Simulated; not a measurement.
Input

```yaml
crystal:
  lattice:
    - [0.0, 1.978664899, 1.978664899]
    - [1.978664899, 0.0, 1.978664899]
    - [1.978664899, 1.978664899, 0.0]
  atoms:
    - { symbol: Mn, position: [0.0, 0.0, 0.0], spin: 3.809 }
hamiltonian:
  xc: r2scan
  pseudopotentials:
    kind: paw
    paw:
      Mn: "pseudopotentials/Mn.paw"
basis:
  ecutwfc: 500
  fft_grid_basis: typed
kpoints:
  mp_grid: { grid: [22, 22, 22], shift: [0, 0, 0] }
magnetization:
  spin_polarized: true
scf:
  occupations: { method: fermi_dirac, width: 0.05 }
```

and its output:

```
Engine: dft, x86_64-unknown-linux-gnu
Pseudopotentials: kind: paw
Pseudopotential: Mn, paw, valence charge 15, recommended cutoff 500 eV (meta_gga) 
Functional definition: r2SCAN
  parameter k0 = 0.174
  parameter k1 = 0.065
  parameter a1 = 4.9479
  exchange = r2scan_x(k0 = k0, k1 = k1, a1 = a1)
  correlation = r2scan_c
Crystal: 1 atoms, lattice volume = 15.493 Å³
Basis set: ecut = 500 eV, 411 PW (Γ), exchange–correlation on 96×96×96 points (64 copies of the dense FFT grid, shifted against one another)
Bands: 14, of which v1, the nominal top of the filled ones, is band 8 counted from 1 (7 counted from 0)
Symmetry: 48 space group operations
Space group: Fm-3m (ITA 225), of the structure as read, at distance tolerance 2.5e-5 Å
Magnetic group: BNS 225.116 (UNI 1618), of the structure as read, at distance tolerance 2.5e-5 Å
k-points: 328 of 10648
Non-local potential: Mn, projectors of the file, l = 0: 3, l = 1: 2, l = 2: 3, l = 3: 1
PAW form: soft (Blöchl's): semilocal exchange-correlation on the pseudo side does not see the compensation charge
PAW frozen core: Mn, regenerated for the run's functional (the file was generated under x = pbe(κ = 0.804, μ = 0.2195149727645171), c = pbe(β = 0.06672455060314922))
PAW one-centre angular grid: Mn, 590 points (default); XC on 160 Gauss nodes
Initial density: superposition of atomic densities (chi_scale 0.1, normalization cell)
Starting moments: Σ|m| = 3.809 μB on 1 of 1 site
Initial wavefunctions: pseudopotential atomic-orbital guess
Functional: x = r2scan, c = r2scan; τ floored in thin density (d = 2e-4 eV/Å³)
iter 1 solved again at ethr=8.54e-4 eV; its pass at ethr=3.10e-3 eV (dr2=1.28e-1 eV) is discarded
SCF iter   1: F=—  HF=-3903.328281 eV  |F-HF|=—  |Δ(HF+E_count)|=         —  Δρ=3.21e-2 (↑1.06e-2 ↓3.21e-2)  dr2=1.15e-1  dr2_τ=2.43e-3  dr2_m=5.59e-2  M=3.777 μB ∫|m|=3.792 μB  β_m=1.00  ethr=8.54e-4  ⟨swp⟩=2.7  Hψ=61265  notcnv=0
Mixer restart at iter 1: flushing history
SCF iter   2: F=—  HF=-3903.456714 eV  |F-HF|=—  |Δ(HF+E_count)|=         —  Δρ=2.80e-2 (↑2.80e-2 ↓1.25e-2)  dr2=2.76e-2  dr2_τ=6.84e-4  dr2_m=5.23e-2  M=3.865 μB ∫|m|=3.914 μB  β_m=1.00  ethr=7.65e-4  ⟨swp⟩=3.5  Hψ=19607  notcnv=0
Mixer restart at iter 2: flushing history
SCF iter   3: F=—  HF=-3903.545622 eV  |F-HF|=—  |Δ(HF+E_count)|=   8.89e-2  Δρ=7.34e-3 (↑7.34e-3 ↓6.11e-3)  dr2=1.26e-2  dr2_τ=4.29e-4  dr2_m=2.36e-4  M=3.854 μB ∫|m|=3.916 μB  β_m=1.00  ethr=1.84e-4  ⟨swp⟩=2.9  Hψ=22309  notcnv=0  defer=281  κ⁻¹=1.0e0(r=1)
SCF iter   4: F=—  HF=-3903.643637 eV  |F-HF|=—  |Δ(HF+E_count)|=   9.80e-2  Δρ=4.46e-3 (↑4.24e-3 ↓4.46e-3)  dr2=6.12e-3  dr2_τ=1.85e-4  dr2_m=1.61e-5  M=3.845 μB ∫|m|=3.912 μB  β_m=1.00  ethr=8.43e-5  ⟨swp⟩=3.0  Hψ=17717  notcnv=0  defer=301  κ⁻¹=2.3e-2(r=2)
SCF iter   5: F=—  HF=-3903.741975 eV  |F-HF|=—  |Δ(HF+E_count)|=   9.83e-2  Δρ=1.44e-3 (↑1.11e-3 ↓1.44e-3)  dr2=8.67e-4  dr2_τ=9.83e-6  dr2_m=1.69e-5  M=3.831 μB ∫|m|=3.904 μB  β_m=1.00  ethr=4.08e-5  ⟨swp⟩=2.5  Hψ=19463  notcnv=0  defer=314  κ⁻¹=1.2e-3(r=3)
SCF iter   6: F=—  HF=-3903.745497 eV  |F-HF|=—  |Δ(HF+E_count)|=   3.52e-3  Δρ=7.68e-4 (↑7.44e-4 ↓7.68e-4)  dr2=2.37e-4  dr2_τ=4.21e-6  dr2_m=2.31e-6  M=3.829 μB ∫|m|=3.901 μB  β_m=1.00  ethr=5.78e-6  ⟨swp⟩=2.0  Hψ=18047  notcnv=0  defer=328  κ⁻¹=6.7e-4(r=4)
SCF iter   7: F=—  HF=-3903.745582 eV  |F-HF|=—  |Δ(HF+E_count)|=   8.44e-5  Δρ=1.22e-4 (↑1.20e-4 ↓1.22e-4)  dr2=2.31e-6  dr2_τ=9.35e-8  dr2_m=8.78e-7  M=3.828 μB ∫|m|=3.899 μB  β_m=1.00  ethr=1.58e-6  ⟨swp⟩=2.4  Hψ=15513  notcnv=0  defer=339  κ⁻¹=7.5e-5(r=5)
SCF iter   8: F=—  HF=-3903.745607 eV  |F-HF|=—  |Δ(HF+E_count)|=   2.57e-5  Δρ=3.89e-5 (↑3.89e-5 ↓3.61e-5)  dr2=3.95e-7  dr2_τ=1.51e-8  dr2_m=3.75e-8  M=3.827 μB ∫|m|=3.900 μB  β_m=1.00  ethr=1.54e-8  ⟨swp⟩=2.0  Hψ=14179  notcnv=0  defer=339  κ⁻¹=5.6e-6(r=6)
SCF iter   9: F=—  HF=-3903.745610 eV  |F-HF|=—  |Δ(HF+E_count)|=   2.55e-6  Δρ=2.56e-5 (↑2.42e-5 ↓2.56e-5)  dr2=2.44e-7  dr2_τ=3.67e-9  dr2_m=5.17e-9  M=3.827 μB ∫|m|=3.900 μB  β_m=1.00  ethr=2.64e-9  ⟨swp⟩=2.0  Hψ=14012  notcnv=0  defer=339  κ⁻¹=1.1e-6(r=7)
SCF iter  10: F=—  HF=-3903.745614 eV  |F-HF|=—  |Δ(HF+E_count)|=   4.65e-6  Δρ=2.27e-5 (↑2.27e-5 ↓8.65e-6)  dr2=8.94e-8  dr2_τ=1.49e-9  dr2_m=1.09e-8  M=3.827 μB ∫|m|=3.899 μB  β_m=1.00  ethr=1.62e-9  ⟨swp⟩=2.0  Hψ=14232  notcnv=0  defer=340  κ⁻¹=1.6e-7(r=8)
SCF iter  11: F=—  HF=-3903.745615 eV  |F-HF|=—  |Δ(HF+E_count)|=   4.69e-7  Δρ=5.18e-6 (↑5.18e-6 ↓2.42e-6)  dr2=5.84e-9  dr2_τ=4.08e-11  dr2_m=3.36e-10  M=3.827 μB ∫|m|=3.899 μB  β_m=1.00  ethr=5.96e-10  ⟨swp⟩=2.0  Hψ=14170  notcnv=0  defer=340  κ⁻¹=3.3e-7(r=8)
SCF iter  12: F=—  HF=-3903.745615 eV  |F-HF|=—  |Δ(HF+E_count)|=   6.98e-8  Δρ=2.13e-6 (↑2.13e-6 ↓1.88e-6)  dr2=1.68e-9  dr2_τ=1.27e-11  dr2_m=6.66e-12  M=3.827 μB ∫|m|=3.899 μB  β_m=1.00  ethr=3.89e-11  ⟨swp⟩=2.8  Hψ=13953  notcnv=0  defer=340  κ⁻¹=8.1e-9(r=8)
SCF iter  13: F=-3903.745615 eV  HF=-3903.745615 eV  |F-HF|=3.94e-10  |Δ(HF+E_count)|=   2.96e-8  Δρ=3.96e-7 (↑3.96e-7 ↓3.19e-7)  dr2=1.25e-11  dr2_τ=1.37e-12  dr2_m=8.39e-12  M=3.827 μB ∫|m|=3.899 μB  ethr=1.12e-11  ⟨swp⟩=1.0  Hψ=25993  notcnv=0
SCF 1 converged in 13 iterations: F = -3903.745615 eV  dr2 = 1.25e-11
this state was not tested for a lower state beside it, because the mixer in use, unlike msr1, does not test its closes by its own steps (another_mixer; see scf.mixing.algorithm and scf.lower_state_search)
SCF converged after 13 iterations
Magnetization: 3.8270 μB (9.4135 up, 5.5865 down)
Absolute magnetization: 3.8993 μB (∫|ρ↑−ρ↓|, with the PAW one-centre terms)
Spin contamination: 0.1016 ħ² per cell (⟨S²⟩ above its minimum at these occupations)
Per-site moments (μB) at R_I (Å): [(3.8019353034474896, 1.1542800784174234)]
Free energy (F): -3903.745615 eV
Harris-Foulkes:  -3903.745615 eV  (|F-HF|=3.94e-10)
Internal energy: -3903.739015 eV  (E = F + TS)
E sigma→0 (E₀):  -3903.742315 eV
Entropy (-TS):   -0.006600 eV (-6.600 meV/atom)
Fermi energy:    13.647412 eV
--- Per-component energies (eV) ---
  E_band       = -270.789756
  E_kinetic    = 300.577556
  E_local      = -1957.603439  (includes V_loc(G=0)·N_el)
  E_nonlocal   = 250.585777
  E_hartree    = 802.635251
  E_xc         = -107.727506
  E_vxc        = -158.586495  (∫ρ·V_xc dr)
  E_paw        = -1315.078845  (= ΣΔE_a)
  E_vpaw       = -321.948950  (= ΣTr[D̂ρ^β])
  E_aug_tail   = -0.000004  (compensation charges beyond the density's cutoff)
  E_vtau       = 10.915184  (kinetic-family band-sum trace: ∫τ·v_τ [+ j·A + Jᵃ·Aᵃ] dr)
  E_ewald      = -1876.844761
  E_core_change = -0.283043  (= ΣΔE_core)
  E_smearing   = -0.006600  (= −TS)
  E_closure    = 0.000000  (closes the sum)
  Σ components = -3903.745615   (vs F -3903.745615, Δ=0.00e0)
```

Command:

```sh
dft run input.yaml --threads 1 --pin off --max-ram 3584MiB --backend cpu --events-out ev --progress --plain --runs-dir out
```

On 1 thread of Intel(R) Xeon(R) Platinum 8259CL CPU @ 2.50GHz (Skylake/Cascade Lake) (shared host) this took about 40 s of wall time and 39 s of CPU time.
